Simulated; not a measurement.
**CaZr₂N₂: competing structures**

All numbers below come from DFT PBE, scalar-relativistic, plane waves, PAW. Settings: cutoff 420 eV, Γ-centred meshes spaced at most about 0.3 Å⁻¹, and about 0.25 Å⁻¹ or finer for metals (2π included), Gaussian smearing. No spin polarisation.

Energies over the elements count from the elements' standard structures at the same level (N₂ as a molecule), with no fitted energy shifts.

All energies are static (0 K, no zero-point motion). Only the structures computed here compete, so a lower one can exist. The k mesh leaves some 4 meV/atom of noise in the energy of each metallic cell. Kohn–Sham gaps at this level usually fall short of measured ones.

Invented guesses were relaxed alike, and ends that match in structure were merged. ΔE counts from the first row. Coordination counts N atoms around Ca and Zr (those within 1.25 times the shortest such distance or 1.15 times the sum of covalent radii, 1.27 where that leaves under three; the shortest distance is added where it exceeds 1.18 times the sum of covalent radii; a slash parts the counts of unlike sites). The ends were matched against large subsets of the Crystallography Open Database and the Materials Project, so a missing match doesn't prove that a structure is unreported.

| # | reached from | type and space group | atoms | Å³/atom | coordination | ΔE (meV/atom) | gap on mesh (eV) | in databases |
| --- | --- | --- | --- | --- | --- | --- | --- | --- |
| 1 | Er2NiAs2 type (P6_3mc) | P6_3mc (No. 186) | 10 | 15.9 | Ca 3, Zr 3/6 | 0 | 0.00 | no match |
| 2 | Li2H2Pt type (Immm), changed on relaxing | I4/mmm (No. 139) | 5 | 15.8 | Ca 2, Zr 5 | 5 | 0.00 | no match |
| 3 | EuCu2Sn2 type (C2/m), changed on relaxing | Immm (No. 71) | 5 | 16.5 | Ca 4, Zr 4 | 42 | 0.00 | no match |
| 4 | CaMg2Sb2 type (P-3m1) | P-3m1 (No. 164) | 5 | 16.0 | Ca 6, Zr 3 | 113 | 0.00 | no match |
| 5 | random cell | P-3m1 (No. 164) | 5 | 19.1 | Ca 2, Zr 3 | 261 | 0.12 | no match |
| 6 | random cell | P-6m2 (No. 187) | 5 | 19.6 | Ca 2, Zr 3 | 289 | 0.00 | no match |
| 7 | YSi2Pd2 type (I4/mmm) | I4/mmm (No. 139) | 5 | 17.4 | Ca 8 from 3.3 Å, Zr 4 | 311 | 0.00 | no match |
| 8 | random cell | P-4m2 (No. 115) | 5 | 20.2 | Ca 4, Zr 2 | 501 | 0.00 | no match |
| 9 | random cell | P4/mmm (No. 123) | 5 | 17.1 | Ca 8 from 3.1 Å, Zr 4 | 872 | 0.00 | no match |

The first two are tied within the noise. The first: Space group P6_3mc (No. 186), hexagonal, a = 3.302 Å, c = 16.880 Å. Ca has 3 N at 2.40 Å, 6 Ca at 3.30 Å, 3 Zr at 3.33 Å and 3 Zr at 3.70 Å; around Zr on its first site lie 3 N at 2.27 Å, 9 Zr at 3.17–3.30 Å and 3 Ca at 3.70 Å; around Zr on its second site lie 6 N at 2.29–2.31 Å, 9 Zr at 3.17–3.30 Å and 3 Ca at 3.33 Å; around N on its first site lie 3 Zr at 2.29 Å and 3 Ca at 2.40 Å; around N on its second site lie 6 Zr at 2.27–2.31 Å. Its energy over the elements is −1.25 eV/atom. It lies below the elements, which doesn't yet make it stable against other compounds or structures. An observed structure of this formula, if there is one, may be missing.

```yaml
crystal:
  lattice:
    - [3.30193, 0.00000, 0.00000]
    - [-1.65097, 2.85956, 0.00000]
    - [0.00000, 0.00000, 16.88042]
  atoms:
    - { symbol: Ca, position: [0.00000, 0.00000, 0.49654] }
    - { symbol: Ca, position: [0.00000, 0.00000, 0.99653] }
    - { symbol: Zr, position: [0.33333, 0.66667, 0.18451] }
    - { symbol: Zr, position: [0.66667, 0.33333, 0.68451] }
    - { symbol: Zr, position: [0.33333, 0.66667, 0.83489] }
    - { symbol: Zr, position: [0.66667, 0.33333, 0.33489] }
    - { symbol: N, position: [0.33333, 0.66667, 0.41034] }
    - { symbol: N, position: [0.66667, 0.33333, 0.91034] }
    - { symbol: N, position: [0.00000, 0.00000, 0.25805] }
    - { symbol: N, position: [0.00000, 0.00000, 0.75805] }
```

The second: Space group I4/mmm (No. 139), tetragonal, a = 3.258 Å, c = 14.891 Å. Ca is surrounded by 2 N at 2.57 Å, 4 Ca at 3.26 Å and 8 Zr at 3.50 Å; around Zr lie 5 N at 2.24–2.30 Å, 8 Zr at 3.17–3.26 Å and 4 Ca at 3.50 Å; around N lie 5 Zr at 2.24–2.30 Å and 1 Ca at 2.57 Å. Counting N atoms around Ca and Zr, the first has Ca 3, Zr 3/6 and the second has Ca 2, Zr 5. Cells relaxed within their symmetry can be saddle points.

```cif
data_structure
_symmetry_space_group_name_H-M 'I4/mmm'
_symmetry_Int_Tables_number 139
_cell_length_a 3.2580
_cell_length_b 3.2580
_cell_length_c 14.8911
_cell_angle_alpha 90.000
_cell_angle_beta 90.000
_cell_angle_gamma 90.000
_cell_volume 158.07
loop_
_atom_site_label
_atom_site_type_symbol
_atom_site_symmetry_multiplicity
_atom_site_Wyckoff_symbol
_atom_site_fract_x
_atom_site_fract_y
_atom_site_fract_z
_atom_site_occupancy
Ca1 Ca 2 a 0.00000 0.00000 0.00000 1
Zr1 Zr 4 e 0.50000 0.50000 0.17712 1
N1 N 4 e 0.50000 0.50000 0.32752 1
```
